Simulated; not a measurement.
Pressure against volume in Si3Cl2

It was reached by relaxing an invented guess, and it needn't be the stable form of this composition.

Theory: DFT PBE, scalar-relativistic, plane waves, PAW. The final run on the 10-atom cell used 420 eV, a Γ-centred 6×6×6 mesh, 0.02 eV smearing and no spin polarisation.

```
Si Cl
1.0
     5.95269    0.00000    0.00000
     0.00000    5.95269    0.00000
     0.00000    0.00000    5.57258
Si Cl
6 4
Cartesian
  2.9763 2.9763 0.0000
  0.0000 0.0000 0.0000
  0.8730 3.8494 4.5458
  3.8494 5.0797 1.0268
  2.1033 0.8730 1.0268
  5.0797 2.1033 4.5458
  1.1185 4.0949 2.4468
  4.0949 4.8341 3.1258
  1.8578 1.1185 3.1258
  4.8341 1.8578 2.4468
```

The cell was set to several volumes, with shape and atoms relaxed at each where symmetry leaves them free. Pressure is positive in compression, and energies count from the lowest row.

```
row  V (Å³/atom)  P (GPa)  ΔE (meV/atom)  gap on mesh (eV)
  1       17.377     8.56           54.1              0.19
  2       17.969        ?              ?                 ?
  3       18.561     3.37           11.4              0.27
  4       19.154     1.49            2.6              0.31
  5       19.746    -0.02            0.0              0.36
  6       20.339    -1.08            2.1              0.42
  7       20.931    -1.79            7.6              0.49
  8       21.721    -1.89           17.1              0.61
```

Question: Find B = −V·ΔP/ΔV from rows 4 and 6 and from rows 1 and 3, and from the two its slope B′ and its value B0 at zero pressure.

Answer: Rows 4 and 6 give −(19.154 + 20.339)/2 × (-1.08 − (1.49))/(20.339 − 19.154) = 42.8 GPa at a mean pressure of 0.20 GPa. Rows 1 and 3 give −(17.377 + 18.561)/2 × (3.37 − (8.56))/(18.561 − 17.377) = 78.8 GPa at a mean pressure of 5.96 GPa. So B′ = (78.8 − 42.8)/(5.96 − (0.20)) = 6.25 and B0 = 42.8 − 6.25 × (0.20) = 41.5 GPa. A third-order Birch–Murnaghan fit to all the energies gives B0 = 39.2 GPa and B′ = 9.2.

Question: Estimate the pressure and energy of row 2.

Answer: From row 5, V0 = 19.746 × (1 + (-0.02)/41.5) = 19.736 Å³/atom. Murnaghan's form P = (B0/B′)·[(V0/V)^B′ − 1] gives (41.5/6.25) × [(19.736/17.969)^6.25 − 1] = 5.29 GPa; the computed pressure is 5.70 GPa, so the estimate is off by -0.41 GPa. The work of compression from row 3, with the mean of the two pressures, gives ΔE = 11.4 + (5.29 + 3.37)/2 × (18.561 − 17.969)/160.2 × 1000 = 27.4 meV/atom (1 eV/Å³ = 160.2 GPa); the computed value is 28.0 meV/atom.

Question: Fit the gap against pressure through the other rows and estimate it at the computed pressure of row 2.

Answer: Over the 7 rows the mean pressure is 1.2343 GPa and the mean gap is 0.379 eV. The sums of products of deviations are S_xx = 84.13 and S_xy = -2.763, so the slope is -2.763/84.13 = -0.03284 (r = -0.87, rms misfit 0.06 eV). At 5.70 GPa the line gives 0.379 + (-0.03284) × (5.70 − 1.2343) = 0.23 eV. The computed value is 0.23 eV, so the line is off by 0.00 eV, no more than the largest miss among the fitted rows (0.13 eV). The rows follow a line poorly: the gap bends, or the lowest transition changes along the series.

No dispersion correction is applied, so the spacing and binding between layers, chains or molecules are poorly described. Kohn–Sham gaps at this level usually fall short of measured ones. Small gaps are read on the mesh alone, and bands can cross between its points. All volumes keep the k mesh of the relaxed cell. A later test with randomly moved atoms came back to the same energy, though modes that don't fit the test's cell weren't probed.

The coordinates describe puckered silicon sheets capped by chlorine on both faces, with every silicon four-bonded, so a gap is expected from electron counting. The framework stiffens rapidly on compression, while under tension the pressure nearly levels off between the last two rows. One possibility is that soft chlorine contacts between sheets yield first and the covalent network takes up load later; missing dispersion attraction could also contribute to the softness.

The stiffening is itself uneven, which probably explains why Murnaghan's form, with its constant B′, underestimates the pressure of row 2.

The gap widens with volume in every row, probably because weaker overlap between sheets narrows the bands. Its poor line against pressure needs no change of lowest transition: on expansion the pressure saturates while the gap keeps opening. The close agreement at row 2 is therefore no support for a linear law. The volumes also stop short of showing a maximum in tension, so the limit of cohesion isn't established.

Wall times with 10 atoms in the input, where recorded: PBE cell relaxation (2 runs), 35 to 45 s each; PBE fixed-volume relaxation (7 runs), 47 to 61 s each. They ran on one thread of AMD EPYC 9R45 (Zen 5). Launch command: `dft run input.yaml --threads 1 --pin off --max-ram 2560MiB --backend cpu --events-out ev --progress --plain --runs-dir out`. Each time covers all that its run computed. The hosts were shared, so the times are rough. The program was a development build.
